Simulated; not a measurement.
Os: forces and stress of a distorted cell

This is elemental Os built from the diamond structure and then distorted, expanded.

Level of theory: PBE (full-potential LAPW, scalar relativity, no spin–orbit coupling, point nuclei). k-points 2×2×2 (shift 0.5, 0.5, 0.5 mesh steps), Fermi–Dirac smearing of 0.15 eV. The mesh is coarse, so the numbers hold for this sampling and aren't converged over the zone. For a metal, stress, forces and moments on so few k-points can be far from the converged ones. On this fcc-type cell the shift lowers the mesh's symmetry. No spin polarisation. Atoms are numbered as listed.

Lattice in Å, fractional positions:
```yaml
crystal:
  lattice:
    - [-3.04780, -0.01569, 2.95629]
    - [0.10268, 3.17329, 3.04327]
    - [-2.95245, 2.99095, 0.07966]
  atoms:
    - { symbol: Os, position: [0.78204, 0.34525, 0.56237] }
    - { symbol: Os, position: [0.06044, 0.61644, 0.81626] }
```

**Question.** Predict the output of the run.

**Answer.** 
Forces (eV/Å): Os1 (-0.482, 0.538, 1.071); Os2 (0.482, -0.538, -1.071).

Stress xx yy zz yz xz xy in GPa, positive in compression: -27.55 -27.59 -24.66 -5.14 4.05 1.97.

| Quantity | Value |
| --- | --- |
| All-electron E − TS, for this scheme | -939015.605 eV |
| Pressure | -26.60 GPa |
| Largest force | 1.292 eV/Å |

The same functional by all-electron full-potential LAPW, scalar-relativistic valence, Dirac core shells, point nucleus gives -26.56 GPa and force components within 0.003 eV/Å of those above. Absolute energies of the two aren't comparable.
